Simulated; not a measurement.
Elements on the sites of an ideal zinc blende lattice, at a guessed lattice constant:

```xyz
20
Lattice="2.9907 2.9907 5.9813 -2.9907 -2.9907 5.9813 8.9720 -5.9813 2.9907" Properties=species:S:1:pos:R:3 pbc="T T T"
Al    5.9813   -5.9813    5.9813
Al    8.9720   -2.9907    5.9813
Se    4.4860   -4.4860   10.4674
Se    7.4767   -4.4860    7.4767
Se    7.4767   -4.4860   13.4580
Se   -1.4953   -1.4953    7.4767
Se    1.4953   -1.4953   10.4674
Se    4.4860   -1.4953    7.4767
Se    1.4953   -4.4860    7.4767
Se    4.4860   -4.4860    4.4860
Se    1.4953    1.4953    7.4767
Se    1.4953   -1.4953    4.4860
Ag    5.9813   -2.9907    2.9907
Ag    0.0000    0.0000    0.0000
Ag    2.9907    0.0000    2.9907
Ag    5.9813   -2.9907    8.9720
Ag    0.0000    0.0000    5.9813
Ag    2.9907    0.0000    8.9720
Sn    2.9907   -2.9907    5.9813
Sn    5.9813    0.0000    5.9813
```

Cell and atoms were relaxed without symmetry on coarser meshes and computed once more. These are results of DFT PBE, scalar-relativistic, plane waves, PAW, not measurements.

Settings: cutoff 420 eV, Γ-centred mesh 5×5×3 on the computed 20-atom cell, Gaussian smearing of 0.10 eV; no spin polarisation.

The relaxation ran on 2×2×2 (shifted) and then 3×3×2 k points with a smearing of 0.1 eV, from sites shaken by 0.02 Å.

Task: What does the relaxation give?

Result: A volume of 27.36 Å³/atom and a gap on the mesh of 0.03 eV. It lies 0.36 eV/atom below the elements' standard states (static lattices, no corrections for gases). The atoms leave their sites by 0.15 Å (root mean square) and 0.24 Å at most, and the cell stretches by up to 3.7 % at fixed volume.

```yaml
crystal:
  lattice:
    - [2.95579, 2.95421, 6.24761]
    - [-2.95252, -2.95511, 6.24646]
    - [8.88946, -5.93571, 3.12657]
  atoms:
    - { symbol: Al, position: [0.09340, 0.49641, 0.80630] }
    - { symbol: Al, position: [0.59338, 0.99646, 0.80630] }
    - { symbol: Se, position: [0.57284, 0.88077, 0.61501] }
    - { symbol: Se, position: [0.45348, 0.35610, 0.80533] }
    - { symbol: Se, position: [0.95349, 0.85606, 0.80528] }
    - { symbol: Se, position: [0.38870, 0.88158, 0.98455] }
    - { symbol: Se, position: [0.78079, 0.88154, 0.20247] }
    - { symbol: Se, position: [0.68029, 0.37867, 0.39681] }
    - { symbol: Se, position: [0.18028, 0.87869, 0.39682] }
    - { symbol: Se, position: [0.07285, 0.38080, 0.61498] }
    - { symbol: Se, position: [0.88866, 0.38152, 0.98451] }
    - { symbol: Se, position: [0.28063, 0.38150, 0.20254] }
    - { symbol: Ag, position: [0.18647, 0.99421, 0.61362] }
    - { symbol: Ag, position: [0.00893, 0.00570, 0.99244] }
    - { symbol: Ag, position: [0.41581, 0.00643, 0.18237] }
    - { symbol: Ag, position: [0.68650, 0.49412, 0.61363] }
    - { symbol: Ag, position: [0.50871, 0.50581, 0.99266] }
    - { symbol: Ag, position: [0.91568, 0.50650, 0.18227] }
    - { symbol: Sn, position: [0.29373, 0.49573, 0.40382] }
    - { symbol: Sn, position: [0.79372, 0.99570, 0.40385] }
```

An odd mesh misses points on the zone edge, so a gap read on it can be too wide.

Cost: 2 runs of about 4.8 core-minutes in all (earlier runs that led there not counted), on AMD EPYC 9R45 (Zen 5) (shared hosts).